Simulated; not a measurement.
Start of a relaxation of SiHC:

```xyz
6
Lattice="3.2608 0.0000 0.0000 0.0000 3.2608 0.0000 0.0000 0.0000 6.2346" Properties=species:S:1:pos:R:3 pbc="T T T"
Si    0.0000    0.0000    4.6760
Si    0.0000    0.0000    1.5587
H     1.6304    1.6304    0.0000
H     1.6304    1.6304    3.1173
C     1.6304    0.0000    3.1173
C     0.0000    1.6304    0.0000
```

All numbers below come from an electronic-structure code, DFT PBE, scalar-relativistic, plane waves, PAW. Cutoff 420 eV, Gaussian smearing, Γ-centred meshes. Cell and atoms relax first on a coarse mesh and then on a finer one. In between, the cell is made exact in the group found at 0.06 Å. In metals the finer mesh still leaves noise of several meV/atom or more. The steps can't lower the symmetry of their start. No spin polarisation in the relaxation; trial moments died out in a coarse test.

A guess keeps its type if space group and coordination stay and the shape of the cell changes little (axis ratios within about 15 %, angles within 6°); the volume may change.

Question: Does it keep its structure type, or change into something else?

Answer: It keeps its type. The symmetry stays P4_2/mmc (No. 131). The volume per atom shrinks by 26.3 %, from 11.0 to 8.1 Å³. The shortest distance goes from 1.63 Å (H–C) to 1.49 Å (H–C). The ratio c/a of the conventional cell changes by a factor of 0.97. Counting neighbours within 15 % of an atom's shortest distance, the start has C 2, H 2, Si 4 and the end C 2, H 2, Si 4.

The last run used a 12×12×8 mesh (in the run's order of axes) for its 6-atom cell and Gaussian smearing of 0.10 eV. A structure relaxed within its symmetry needn't be a true minimum. Another cell of SiHC relaxed alike, in Pm, lies 0.87 eV/atom lower, so this cell isn't the stable form at this level.

Wall-clock times, where recorded: PBE single point (3 runs, 6 atoms), 3 to 9.1 s each; PBE cell relaxation (3 runs, 6 to 12 atoms), 25 s to 5.9 min each. They ran on one thread of Intel Xeon at 2.7 GHz. Launch command: `dft run input.yaml --threads 1 --pin off --max-ram 2560MiB --backend cpu --events-out ev --progress --plain --runs-dir out`. The times give a sense of scale, and aren't a controlled comparison. The hosts were shared with other jobs. The program was a development build.
